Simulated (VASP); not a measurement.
A run of VASP 6.6.1:

The input INCAR:

```
SYSTEM = NaF
ALGO = Normal
DIPOL = 0.5 0.5 0.500
EDIFF = 1E-7
ENCUT = 520
GGA = PE
IDIPOL = 3
ISIF = 2
ISMEAR = 0
KPAR = 4
LASPH = .TRUE.
LCHARG = .TRUE.
LDIPOL = .TRUE.
LREAL = .FALSE.
LVACPOTAV = .TRUE.
LVHAR = .TRUE.
LWAVE = .FALSE.
NELM = 80
PREC = Accurate
SIGMA = 0.03
```

KPOINTS

```
k-points
0
G
  8 8 1
  0 0 0
```

Contents of POSCAR:

```
NaF                                     
1.0
    3.3190602400      0.0000000000      0.0000000000
    0.0000000000      3.3190602400      0.0000000000
    0.0000000000      0.0000000000     32.7754400000
  Na              F             
     9     9
Direct
     0.0000000000000000    0.0000000000000000    0.2139297874892306
     0.5000000000000000    0.5000000000000000    0.2850484543162013
     1.0000000000000000    0.0000000000000000    0.3567722538174519
     0.5000000000000000    0.5000000000000000    0.4283874569801210
     0.0000000000000000    0.0000000000000000    0.5000000000000000
     0.5000000000000000    0.5000000000000000    0.5716125430198790
     0.0000000000000000    0.0000000000000000    0.6432277461825481
     0.5000000000000000    0.5000000000000000    0.7149515456837986
     0.0000000000000000    0.0000000000000000    0.7860702125107694
     0.5000000000000000    0.5000000000000000    0.2131522667465464
     1.0000000000000000    0.0000000000000000    0.2851852360678179
     0.5000000000000000    0.5000000000000000    0.3567826380029270
     0.0000000000000000    0.0000000000000000    0.4283897695112687
     0.5000000000000000    0.5000000000000000    0.5000000000000000
     0.0000000000000000    0.0000000000000000    0.5716102304887313
     0.5000000000000000    0.5000000000000000    0.6432173619970730
     0.0000000000000000    0.0000000000000000    0.7148147639321820
     0.5000000000000000    0.5000000000000000    0.7868477332534535
```

Potentials or basis: VASP PAW PBE potentials, release 64 (Na_pv, F).

The run is started by

```console
$ cat potpaw_PBE.64/Na_pv/POTCAR potpaw_PBE.64/F/POTCAR > POTCAR
$ mpirun -np 4 vasp_std > vasp.out
```

Hardware: 4 MPI ranks on Intel(R) Xeon(R) 6975P-C (Granite Rapids) (shared host).

Problem. How long does it take, and how much memory?

Solution. Wall time 2.5 min on 4 MPI ranks on Intel(R) Xeon(R) 6975P-C (Granite Rapids) (shared host), peak memory 0.62 GiB a rank. Counts: scf iterations 27, k points 15.
